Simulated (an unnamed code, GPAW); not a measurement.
ZnHgTe2: PBE in single-zeta orbitals, run from Python

These are simulated results from GPAW 26.7.0, not measurements. The cell was built from a prototype and was relaxed with r2SCAN in plane waves (unnamed code). It may be hypothetical. All runs are without spin polarisation.

The symmetry is R3m (No. 160, trigonal); a = 4.480 Å, c = 22.034 Å in the conventional setting, 31.92 Å³ an atom. Around Zn lie 4 Te at 2.64–2.71 Å; around Hg lie 4 Te at 2.81–2.82 Å; around Te lie 3 Zn at 2.71 Å and 1 Hg at 2.82 Å; around Te lie 1 Zn at 2.64 Å and 3 Hg at 2.81 Å.

The basis is minimal: single zeta, one radial function for each shell that the log's basis lists. It describes the filled bands fairly and the empty ones poorly.

run.py reads:

```python
import json
from ase import Atoms
from gpaw import GPAW, PW, FermiDirac

atoms = Atoms(['Zn', 'Hg', 'Te', 'Te'],
              cell=[[2.24017, 1.293363, 7.344815], [-2.24017, 1.293363, 7.344815], [0.0, -2.586725, 7.344815]],
              scaled_positions=[[1.000891, 0.000891, 0.000891], [0.497998, 0.497998, 0.497998], [0.370143, 0.370143, 0.370143], [0.880968, 0.880968, 0.880968]],
              pbc=True)
calc = GPAW(mode='lcao', basis='sz(dzp)', h=0.2, xc='PBE', kpts={'size': (4, 4, 4), 'gamma': True},
            occupations=FermiDirac(0.02), maxiter=100, legacy_gpaw=True, txt='gpaw.txt')
atoms.calc = calc
res = {'energy': atoms.get_potential_energy(force_consistent=True)}
res['electrons'] = calc.get_number_of_electrons()
res['k'] = calc.get_ibz_k_points().tolist()
res['levels'] = [calc.get_eigenvalues(kpt=i).tolist() for i in range(len(res['k']))]
points = [[0.0, 0.0, 0.0], [-0.5, -0.5, -0.5], [-0.5, -0.187339, -0.812661], [-0.187339, 0.187339, -0.5], [0.0, 0.0, -0.5], [0.0, 0.343669, -0.343669], [-0.343669, 0.0, -0.656331], [-0.5, 0.0, -0.5]]
bands = calc.fixed_density(kpts=points, symmetry='off', txt='bands.txt')
res['points'] = [bands.get_eigenvalues(kpt=i).tolist() for i in range(len(points))]
json.dump(res, open('results.json', 'w'))
print('free energy (eV):', round(res['energy'], 5))
```

Command: `python run.py`.

The log gpaw.txt, trimmed of paths, versions and times, then the last line on the terminal. An iter line gives the energy in eV and the logarithms of the changes of orbitals (plane waves alone) and density (c: converged):

```
___ ___ ___ _ _ _
 |   |   |_  | | | |

 | | | | | . | | | |

 |__ |  _|___|_____|  26.7.0
 |___|_|

Input parameters:
  basis: sz(dzp)
  h: 0.2
  kpts: {gamma: True,
         size: (4, 4, 4)}
  maxiter: 100
  mode: lcao
  occupations: {fixmagmom: False,
                name: fermi-dirac,
                width: 0.02}
  xc: PBE

System changes: positions, numbers, cell, pbc, initial_charges, initial_magmoms

Initialize ...

species:
  Zn:
    name:    Zinc
    Z:       30.0
    valence: 12
    core:    18
    charge:  0.0  # [|e|]
    compensation charges:
      type: gauss
      rc: 0.37  # [Å]
      lmax: 2
    cutoffs:
      filter: 2.14  # [Å]
      core: 2.28  # [Å]
    projectors
    | kind |    occ | energy [eV] | rcut [Å] |

    |------|--------|-------------|----------|

    |   4s |  2.000 |      -5.977 |    1.286 |

    |   4p |  0.000 |      -1.117 |    1.270 |

    |   3d | 10.000 |     -10.142 |    1.180 |

    |    s |        |      21.234 |    1.286 |

    |    p |        |      26.095 |    1.270 |

    |    d |        |      17.070 |    1.180 |

    LCAO basis set for Zn:
      Name: sz(dzp)
      Number of radial functions: 3
      Number of spherical harmonics: 9
        l=0, rc=8.1562 Bohr: 4s-sz confined orbital
        l=1, rc=12.4062 Bohr: 4p-sz confined orbital
        l=2, rc=4.3594 Bohr: 3d-sz confined orbital
      Number of RI-basis functions 0

  Hg:
    name:    Mercury
    Z:       80.0
    valence: 18
    core:    62
    charge:  0.0  # [|e|]
    compensation charges:
      type: gauss
      rc: 0.41  # [Å]
      lmax: 2
    cutoffs:
      filter: 2.17  # [Å]
      core: 2.06  # [Å]
    projectors
    | kind |    occ | energy [eV] | rcut [Å] |

    |------|--------|-------------|----------|

    |   6s |  2.000 |      -6.783 |    1.307 |

    |   5p |  6.000 |     -66.572 |    1.291 |

    |   6p |  0.000 |      -1.056 |    1.291 |

    |   5d | 10.000 |      -9.891 |    1.302 |

    |    s |        |      20.429 |    1.307 |

    |    d |        |      17.320 |    1.302 |

    LCAO basis set for Hg:
      Name: sz(dzp)
      Number of radial functions: 4
      Number of spherical harmonics: 12
        l=0, rc=7.9688 Bohr: 6s-sz confined orbital
        l=1, rc=3.3594 Bohr: 5p-sz confined orbital
        l=1, rc=12.7031 Bohr: 6p-sz confined orbital
        l=2, rc=5.3594 Bohr: 5d-sz confined orbital
      Number of RI-basis functions 0

  Te:
    name:    Tellurium
    Z:       52.0
    valence: 6
    core:    46
    charge:  0.0  # [|e|]
    compensation charges:
      type: gauss
      rc: 0.36  # [Å]
      lmax: 2
    cutoffs:
      filter: 2.09  # [Å]
      core: 3.17  # [Å]
    projectors
    | kind |    occ | energy [eV] | rcut [Å] |

    |------|--------|-------------|----------|

    |   5s |  2.000 |     -15.089 |    1.180 |

    |   5p |  4.000 |      -5.955 |    1.196 |

    |    s |        |      12.123 |    1.180 |

    |    p |        |      21.256 |    1.196 |

    |    d |        |       0.000 |    1.238 |

    LCAO basis set for Te:
      Name: sz(dzp)
      Number of radial functions: 2
      Number of spherical harmonics: 4
        l=0, rc=6.2500 Bohr: 5s-sz confined orbital
        l=1, rc=8.0156 Bohr: 5p-sz confined orbital
      Number of RI-basis functions 0

Reference energy: -951598.472248  # eV

Spin-paired calculation

Convergence criteria:
 Maximum [total energy] change in last 3 cyles: 0.0005 eV / valence electron
 Maximum integral of absolute [dens]ity change: 0.0001 electrons / valence electron
 Maximum integral of absolute [eigenst]ate change: 4e-08 eV^2 / valence electron
 Maximum number of scf [iter]ations: 100
 (Square brackets indicate name in SCF output, whereas a 'c' in
 the SCF output indicates the quantity has converged.)

Symmetries present (total): 2

  ( 1  0  0)  ( 0  1  0)
  ( 0  1  0)  ( 1  0  0)
  ( 0  0  1)  ( 0  0  1)

64 k-points: 4 x 4 x 4 Monkhorst-Pack grid + [1/8,1/8,1/8]
24 k-points in the irreducible part of the Brillouin zone
       k-points in crystal coordinates                weights
   0:     0.00000000    0.00000000    0.00000000          1/64
   1:     0.00000000    0.00000000    0.25000000          2/64
   2:     0.00000000    0.00000000    0.50000000          1/64
   3:     0.25000000   -0.25000000    0.00000000          2/64
   4:     0.25000000   -0.25000000    0.25000000          4/64
   5:     0.25000000   -0.25000000    0.50000000          2/64
   6:     0.25000000    0.00000000   -0.25000000          4/64
   7:     0.25000000    0.00000000    0.00000000          4/64
   8:     0.25000000    0.00000000    0.25000000          4/64
   9:     0.25000000    0.00000000    0.50000000          4/64
          ...
  23:     0.50000000    0.50000000    0.50000000          1/64

Wave functions: LCAO
  Diagonalizer: Serial LAPACK
  Atomic Correction: dense with blas
  Data-type: complex

Occupation numbers: Fermi-Dirac:
  width: 0.0200  # eV

Eigensolver
   LCAO using direct dense diagonalizer

Densities:
  Coarse grid: 20*20*20 grid
  Fine grid: 40*40*40 grid
  Total Charge: 0.000000

Density mixing:
  Method: separate
  Backend: msr1
  Linear mixing parameter: 0.05
  old densities: 10
  Width of damping distribution: 1.1
  Damping of long wavelength oscillations: 20

Hamiltonian:
  XC and Coulomb potentials evaluated on a 40*40*40 grid
  Using the PBE Exchange-Correlation functional
  Interpolation: tri-quintic (5. degree polynomial)
  Poisson solver: FastPoissonSolver using
    Stencil: 12*3+1=37 point O(h^6) finite-difference Laplacian
    FFT axes: [np.int64(0), np.int64(1), np.int64(2)]
    FST axes: []

XC parameters: PBE with 2 nearest neighbor stencil

Total number of cores used: 1

Number of atoms: 4
Number of atomic orbitals: 29
Number of bands in calculation: 29
Number of valence electrons: 42
Bands to converge: occupied
Positions:
   0 Zn     2.240170    1.293363    7.364448    ( 0.0000,  0.0000,  0.0000)
   1 Hg    -0.000000    0.000000   10.973110    ( 0.0000,  0.0000,  0.0000)
   2 Te     0.000000    0.000000    8.155896    ( 0.0000,  0.0000,  0.0000)
   3 Te     0.000000    0.000001   19.411641    ( 0.0000,  0.0000,  0.0000)

Unit cell:
           periodic     x           y           z      points  spacing
  1. axis:    yes    2.240170    1.293363    7.344815    20     0.1911
  2. axis:    yes   -2.240170    1.293363    7.344815    20     0.1911
  3. axis:    yes    0.000000   -2.586725    7.344815    20     0.1911

  Lengths:   7.787006   7.787006   7.787005
  Angles:   33.438287  33.438287  33.438289

Effective grid spacing dv^(1/3) = 0.2518

iter:   1    -4.984540        c
iter:   2    -4.964630        c -1.31
iter:   3    -4.839594        c -1.33
iter:   4    -4.838786        c -2.19
iter:   5    -4.838492c       c -3.11
iter:   6    -4.838319c       c -3.34
iter:   7    -4.838317c       c -4.03c

Converged after 7 iterations.

Energy contributions relative to reference atoms: (reference = -951598.472248)

Kinetic:        +73.619312
Potential:      -64.391468
External:        +0.000000
XC:             -15.684403
Entropy (-ST):   -0.001176
Local:           +1.618830
SIC:             +0.000000
--------------------------
Free energy:     -4.838906
Extrapolated:    -4.838317

Showing only first 2 kpts
 Kpt  Band  Eigenvalues  Occupancy
  0    19      4.12882    1.60597
  0    20      4.14871    1.20241
  0    21      4.14871    1.20240
  0    22      5.55191    0.00000

  1    19      3.16350    2.00000
  1    20      3.39973    2.00000
  1    21      6.18072    0.00000
  1    22      6.98131    0.00000

Fermi level: 4.15692

No gap
No difference between direct/indirect transitions

free energy (eV): -4.83891
```

The gap in the log is over the mesh alone; results.json adds the listed points. PBE in single-zeta orbitals gives no gap at the points read. On the same cell, plane-wave PBE (unnamed code, 6×6×6 k points and the special points) gives no gap at the points read and r2SCAN a gap of 0.36 eV; on shared hosts these took about 20 and 41 core-seconds on the 4-atom cell. Spin-orbit coupling, left out in all these runs, can cut or reorder the gap by tenths of an eV, up to about 1 eV with Pb or Bi.

Spin-orbit coupling is left out; in compounds of Pb, Bi, Tl or Hg it can lower a gap by up to about 1 eV, split its edges or invert the bands.
